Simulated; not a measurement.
# B started midway between two neighbours in zincblende BN, 65 atoms, charge +2

All numbers come from an electronic-structure code (PAW, plane waves, no spin–orbit coupling) at the single k point (¼, ¼, ¼) without its symmetry partners. The atoms were relaxed with PBEsol in a fixed cell; other functionals are single points on those atoms unless said otherwise. The valence top and gap of the host come from its small cell on a dense mesh, with the band extrema sought between the mesh points, lined up by the mean potential, PBEsol gap 4.30 eV, r²SCAN gap 5.01 eV. The charge correction uses an assumed dielectric constant of 7.1.

Relaxed structure:

```cif
data_structure
_symmetry_space_group_name_H-M 'P 1'
_symmetry_Int_Tables_number 1
_cell_length_a 7.2116
_cell_length_b 7.2116
_cell_length_c 7.2116
_cell_angle_alpha 90.000
_cell_angle_beta 90.000
_cell_angle_gamma 90.000
_cell_volume 375.05
loop_
_atom_site_label
_atom_site_type_symbol
_atom_site_fract_x
_atom_site_fract_y
_atom_site_fract_z
_atom_site_occupancy
B1 B 0.00038 0.00111 0.00000 1
B2 B 0.00044 0.00116 0.49961 1
B3 B 0.00039 0.50117 0.00002 1
B4 B 0.00057 0.50127 0.50009 1
B5 B 0.49999 0.00116 0.00007 1
B6 B 0.50050 0.00125 0.50013 1
B7 B 0.50048 0.50128 0.00018 1
B8 B 0.50048 0.39438 0.50014 1
B9 B 0.24904 0.25103 0.00047 1
B10 B 0.24047 0.24100 0.49724 1
B11 B 0.24910 0.75122 0.99956 1
B12 B 0.24091 0.76155 0.50205 1
B13 B 0.75171 0.25120 0.99951 1
B14 B 0.76043 0.24100 0.50247 1
B15 B 0.75168 0.75122 0.00076 1
B16 B 0.76012 0.76142 0.49753 1
B17 B 0.24768 0.00033 0.24730 1
B18 B 0.24798 0.00193 0.75256 1
B19 B 0.24766 0.50029 0.24727 1
B20 B 0.24770 0.50231 0.75283 1
B21 B 0.75293 0.00194 0.24761 1
B22 B 0.75304 0.00058 0.75266 1
B23 B 0.75321 0.50231 0.24733 1
B24 B 0.75329 0.50029 0.75290 1
B25 B 0.00085 0.25104 0.24866 1
B26 B 0.99989 0.25120 0.75133 1
B27 B 0.99993 0.75122 0.24872 1
B28 B 0.00113 0.75122 0.75130 1
B29 B 0.49763 0.24100 0.24009 1
B30 B 0.50285 0.24100 0.76006 1
B31 B 0.50243 0.76155 0.24054 1
B32 B 0.49791 0.76143 0.75976 1
B33 B 0.50026 0.60537 0.49996 1
N1 N 0.12514 0.12696 0.12476 1
N2 N 0.12235 0.12423 0.62617 1
N3 N 0.12543 0.62609 0.12504 1
N4 N 0.12652 0.62645 0.62457 1
N5 N 0.62655 0.12423 0.12198 1
N6 N 0.62749 0.12330 0.62711 1
N7 N 0.62495 0.62645 0.12614 1
N8 N 0.63469 0.64635 0.63430 1
N9 N 0.37633 0.37665 0.12601 1
N10 N 0.36651 0.35601 0.63462 1
N11 N 0.37495 0.87882 0.12188 1
N12 N 0.37404 0.87995 0.62713 1
N13 N 0.87597 0.37694 0.12505 1
N14 N 0.87516 0.37668 0.62472 1
N15 N 0.87620 0.87601 0.12488 1
N16 N 0.87904 0.87874 0.62632 1
N17 N 0.37391 0.12319 0.37353 1
N18 N 0.37501 0.12425 0.87883 1
N19 N 0.36666 0.64740 0.36626 1
N20 N 0.37643 0.62640 0.87481 1
N21 N 0.87921 0.12426 0.37462 1
N22 N 0.87624 0.12702 0.87586 1
N23 N 0.87519 0.62640 0.37605 1
N24 N 0.87599 0.62615 0.87561 1
N25 N 0.12640 0.37665 0.37594 1
N26 N 0.12542 0.37694 0.87560 1
N27 N 0.12225 0.87882 0.37457 1
N28 N 0.12525 0.87600 0.87583 1
N29 N 0.63497 0.35603 0.36616 1
N30 N 0.62511 0.37668 0.87477 1
N31 N 0.62750 0.87996 0.37367 1
N32 N 0.62670 0.87874 0.87867 1
```

Chemical potentials μ are those of reference phases of the elements at zero temperature by the same functional (the usual solids, diamond for C, grey Sn, and the molecules H2, N2, O2, F2, Cl2, Br2 and S8).

```tsv
functional	E(defect) − E(host) − Σ nμ + q·E_VBM (eV)	monopole (eV)	alignment (eV)	formation energy at E_F = VBM (eV)	moment (μB)	wall time, shared host
PBEsol	5.90	1.60	-0.06	7.44	1.0	2.4 min on 7 threads of Neoverse-V2 (relaxation)
```

(1) Estimate the formation energy and moment that r²SCAN gives on these atoms.

(2) How does the monopole term follow by hand for this cubic cell?

r²SCAN one-electron levels near the gap (the ten most localised at most), from the host's valence top, not corrected for the charge's images:

```csv
level (eV),spin,filling,atoms sharing it,element of the atom with most weight
-0.26,up,1.00,46.4,spread
-0.25,down,1.00,46.5,spread
-0.19,up,1.00,48.2,spread
-0.16,down,1.00,48.3,spread
0.87,up,1.00,9.5,B
2.35,down,0.00,7.5,B
4.48,up,0.00,5.4,B
4.49,up,0.00,5.5,B
4.67,down,0.00,5.9,B
4.67,down,0.00,5.9,B
```

All elements are taken at their own reference at once; growth conditions shift these energies, within the limits that competing phases set.

One k point and a cell of this size can leave errors of several tenths of an eV in such numbers.

Results:

(1) 7.41 eV at E_F = VBM (5.86 eV before the monopole term 1.60 eV and the alignment -0.05 eV), moment 1.0 μB.

(2) q²·α·e²/(4πε₀)/(2εL) with the Madelung constant α = 2.837 and e²/4πε₀ = 14.40 eV·Å: 4 × 2.837 × 14.40 / (2 × 7.1 × 7.212) = 1.60 eV.
